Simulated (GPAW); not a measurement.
CrF2:

```
CELL_PARAMETERS angstrom
2.68209 -1.64417 0.00000
2.68209 1.64417 0.00000
-0.00264 0.00000 3.78231
ATOMIC_POSITIONS crystal
Cr 0.00000 0.00000 0.00000
F 0.68790 0.68790 0.28890
F 0.31210 0.31210 0.71110
```

The cell comes from a database or a generator and needn't be the stable form of this composition.

Base run:

* Program: GPAW 26.7.0
* Functional: PBE
* Potentials or basis: GPAW PAW data sets (gpaw-data 1.2.1)
* Cutoff: 800 eV
* Basis: pw
* k mesh: 7 × 7 × 5
* Occupations: gaussian, width 0.05 eV
* Spin: collinear spin, ferromagnetic start
* Starting moments: [3.0, 0.0, 0.0] μB
* Hubbard terms: Cr d U = 2 eV

Its results: band gap on the k mesh 1.36 eV, indirect (least direct gap 1.69 eV); pressure 8.0 GPa; net moment 4.00 μB per cell; site moments Cr +3.56; F +0.03 μB; largest force 1.374 eV/Å.

Question: The run is repeated on the same cell with these changes: hubbard terms from Cr d U = 2 eV to Cr d U = 6 eV. What comes out?

Answer: Band gap on the k mesh 3.60 eV, indirect (least direct gap 4.12 eV); pressure 11.5 GPa; net moment 4.00 μB per cell; site moments Cr +3.65; F +0.02 μB; largest force 1.294 eV/Å.

Caveats: an odd mesh through Γ misses points on the zone boundary, where band edges often lie; a cell with one magnetic atom can't hold antiferromagnetic order, which such compounds often take; forces of over 1 eV/Å show positions far from the minimum, so gaps and moduli don't describe the material at rest.

Of two timed runs behind this (PBE+U single point; inputs of 3 atoms), the shorter took 2 min of wall time and the longer 2.2 min, on one thread of Arm Neoverse V1. The hosts were shared, so the times are rough.
